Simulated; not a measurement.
Method: DFT PBE, scalar-relativistic, plane waves, PAW, and for the lanthanide a 4f-in-core norm-conserving potential. All cells share a 630 eV cutoff and Γ-centred k meshes spaced at most about 0.3 Å⁻¹ (about 0.25 or finer for metals, 2π included). No spin polarisation.

These are static total energies at zero pressure.

Task: Order these relaxed structures of Dy2Be3O by energy, lowest first, with the energy over the lowest of them.
A.

Space group R-3m:H (No. 166). a = 3.856 Å, b = 3.856 Å, c = 20.539 Å, α = 90.00°, β = 90.00°, γ = 120.00°
```tsv
atom	site	symmetry	x	y	z
Dy	6c	3m	0.3333	0.6667	0.0642
Be	9d	.2/m	0.8333	0.6667	0.1667
O	3a	-3m	0.0000	0.0000	0.0000
```

B.

Space group P-6m2 (No. 187). a = 5.303 Å, b = 5.303 Å, c = 5.073 Å, α = 90.00°, β = 90.00°, γ = 120.00°
```csv
atom,site,symmetry,x,y,z
Dy,1c,-6m2,0.3333,0.6667,0.0000
Dy,1e,-6m2,0.6667,0.3333,0.0000
Be,2g,3m.,0.0000,0.0000,0.2105
Be,1f,-6m2,0.6667,0.3333,0.5000
O,1b,-6m2,0.0000,0.0000,0.5000
```

C.

Space group P-62m (No. 189). a = 4.503 Å, b = 4.503 Å, c = 5.173 Å, α = 90.00°, β = 90.00°, γ = 120.00°
```csv
atom,site,symmetry,x,y,z
Dy,2c,-6..,0.3333,0.6667,0.0000
Be,3g,m2m,0.5657,0.0000,0.5000
O,1a,-62m,0.0000,0.0000,0.0000
```

Result: A (0 meV/atom), B (943 meV/atom), C (988 meV/atom). Counting Be or Dy atoms around O (for each partner element, those within 1.25 times its shortest distance or 1.15 times the sum of covalent radii, where it is the nearest in units of that sum or under 1.3): A has O 6; B has O 2; C has O 6. All come from invented guesses.

Cells relaxed within their symmetry can be saddle points. Some types were kept out of the candidates beforehand, so the set may lack a known form.

The lanthanide is trivalent by construction, without f bands, f moments or other valences.
